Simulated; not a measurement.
## Two states of Cs2NaCrF6

```
Cs Na Cr F
1.0
     6.03517    0.00000    0.00000
     2.98961    5.23357    0.00000
     0.00000    0.00000   20.91824
Cs Na Cr F
2 1 1 6
Direct
  0.45508 0.46908 0.52550
  0.77280 0.79141 0.40634
  0.78012 0.79998 0.59366
  0.14953 0.13065 0.46964
  0.28047 0.27591 0.41409
  0.95673 0.46253 0.52328
  0.97025 0.01005 0.52565
  0.29182 0.81951 0.41223
  0.43472 0.97620 0.51833
  0.77810 0.29729 0.41260
```

Method: r2SCAN, with U = 3.83 eV and J = 0.77 eV on Cr d (all-electron-ortho-atomic projectors), dipole correction along c with an applied field of 0.255 V/Å; PAW, plane waves to 500 eV, 4×4×1 Γ-centred mesh, fermi-dirac occupations (width 0.1 eV), atoms fixed.

State A: Cr4 down (collinear spin). State B: no moments (no spin polarisation).

Problem. Compare the two self-consistent states.

Solution. State A is lower by 427.4 meV an atom at zero smearing; in free energy at this smearing B lies +418.4 meV an atom from A.

```csv
state,free energy (meV/atom),largest moment in a small sphere (μB),net moment (μB/cell),gap on mesh (eV),pressure (GPa),largest force (eV/Å)
A,0.0,2.30,3.00,1.36,-0.4,5.31
B,418.4,0.00,0.00,metal,-0.5,4.94
```

Origin: a slab in vacuum, so it need not be a known compound. Caveats: the exchange-correlation potential is rough where the density is thin; atoms or cell far from equilibrium; stress is the mean over slab and vacuum; odd electron count without spin polarisation, so a magnetic state may lie lower; the k mesh is coarse if the cell is a metal.

Of two timed runs behind this (inputs of 10 atoms), the shorter took 51 s of wall time and the longer 76 s, on 4 threads (processor not recorded). The program was a development build.
